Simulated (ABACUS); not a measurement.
TiP:

```
Ti P
1.0
     0.00000    2.77530    2.77530
     2.77530    0.00000    2.77530
     2.77530    2.77530    0.00000
Ti P
1 1
Direct
  0.50000 0.50000 0.50000
  0.25000 0.25000 0.25000
```

The cell was built by a generator and needn't be a form met in nature.

Base run:

| Property | Result |
| --- | --- |
| Program | ABACUS 3.10.1 |
| Functional | RPBE |
| Dispersion | D3 |
| Potentials or basis | PseudoDojo NC SR 0.4.1 PBE standard |
| Cutoff | 1143 eV |
| Density cutoff | 4572 eV |
| Basis | plane waves |
| k mesh | 8 × 8 × 8 |
| Occupations | fermi-dirac, width 0.05 eV |
| Spin | no spin polarisation |

Its results: band gap on the k mesh none (metal or under the smearing width); pressure -2.2 GPa.

The run is repeated on the same cell with these changes: dispersion from D3 to none. What comes out?

Band gap on the k mesh none (metal or under the smearing width); pressure 1.8 GPa.

Dispersion adds attraction, which lowers the pressure at fixed volume and, as a term added to the energy, leaves the levels alone.

Caveats: the potentials were made for another functional, which shifts forces and pressure; pairwise dispersion overbinds metals, which lowers pressure and volume (some runs).

Wall times with 2 atoms in the input: RPBE+D3 single point, 16 s; RPBE single point, 17 s. They ran on 4 MPI ranks of Intel Xeon Platinum 8375C (Ice Lake). Launch command: `OMP_NUM_THREADS=1 mpirun -np 4 abacus > log`. The times give a sense of scale, and aren't a controlled comparison. The hosts were shared with other jobs, which can slow a run.
